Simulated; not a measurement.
What does the program print for the nuclei with this input?

The cell is an entry of the Crystallography Open Database (COD) whose atoms were relaxed with PBE, the cell held.

```yaml
crystal:
  lattice:
    - [-3.784, 3.784, 3.784]
    - [3.784, -3.784, 3.784]
    - [3.784, 3.784, -3.784]
  atoms:
    - { symbol: Na, position: [0.0, 0.0, 0.0] }
    - { symbol: Sr, position: [0.5, 0.5, 0.5] }
    - { symbol: Sr, position: [0.5, 0.0, 0.0] }
    - { symbol: Sr, position: [0.0, 0.0, 0.5] }
    - { symbol: Sr, position: [0.0, 0.5, 0.0] }
    - { symbol: B, position: [0.0, 0.5, 0.5] }
    - { symbol: B, position: [0.5, 0.0, 0.5] }
    - { symbol: B, position: [0.5, 0.5, 0.0] }
    - { symbol: "N", position: [0.0, 0.3219875558, 0.3219875558] }
    - { symbol: "N", position: [0.3219875558, 0.0, 0.3219875558] }
    - { symbol: "N", position: [0.0, 0.6780124442, 0.6780124442] }
    - { symbol: "N", position: [0.6780124442, 0.0, 0.6780124442] }
    - { symbol: "N", position: [0.3219875558, 0.3219875558, 0.0] }
    - { symbol: "N", position: [0.6780124442, 0.6780124442, 0.0] }
kpoints:
  mp_grid: { grid: [5, 5, 5] }
scf:
  occupations: { method: fermi_dirac, width: 0.02 }
hamiltonian:
  xc: r2scan
  pseudopotentials: { kind: paw }
output:
  forces: true
  stress: true
  populations: true
  efg:
    quadrupole_moments_barn: { Na: 0.104, Sr: 0.305, B: 0.04059, "N": 0.02044 }
    contact_densities: true
  write_density: true
  write_potential: true
  elf: true
  volumetric_format: npy
```

```sh
dft run input.yaml --threads 1 --pin off --max-ram 2560MiB --backend cpu --events-out ev --progress --plain --runs-dir out
```

Of the output, the block on the nuclei alone is shown; the set-up, the SCF iterations, energies, forces and stress are cut. One atom of each set with nearly equal values is shown.

```
--- PAW observables at the nuclei: V_zz in 10²¹ V/m², potentials from the cell's mean, atoms counted from 1 ---
  atom   1  Na V_zz =    -0.000000   η = 0.0000   by run symmetry: forbidden   C_q = -0.0000 MHz
            electrostatic potential = -981.758517 V   contact ρ = 5893.254711 e/Å³
  atom   2  Sr V_zz =    -6.743277   η = 0.0000   by run symmetry: allowed   C_q = -49.7308 MHz
            electrostatic potential = -5508.060819 V   contact ρ = 400758.719899 e/Å³
  atom   6  B  V_zz =    -3.550947   η = 0.0000   by run symmetry: allowed   C_q = -3.4851 MHz
            electrostatic potential = -325.480569 V   contact ρ = 486.570949 e/Å³
  atom   9  N  V_zz =    -1.034708   η = 0.0000   by run symmetry: allowed   C_q = -0.5114 MHz
            electrostatic potential = -515.166129 V   contact ρ = 1411.189058 e/Å³
```

Hardware: 1 thread of Arm Neoverse V2 (aarch64; 24 cores open to the job, memory cap 2.5 GiB, no GPU), a shared host with a load of 0.4 a core. Wall time 22 s, CPU time 22 s, peak memory 0.97 GiB.

The largest force is 0.3 eV/Å, so the atoms aren't at the calculated equilibrium and relaxing them would move these values. Without spin–orbit coupling (the program notes it for Sr) the gradients can shift by some per cent, and by up to a factor of two, as the program warns.
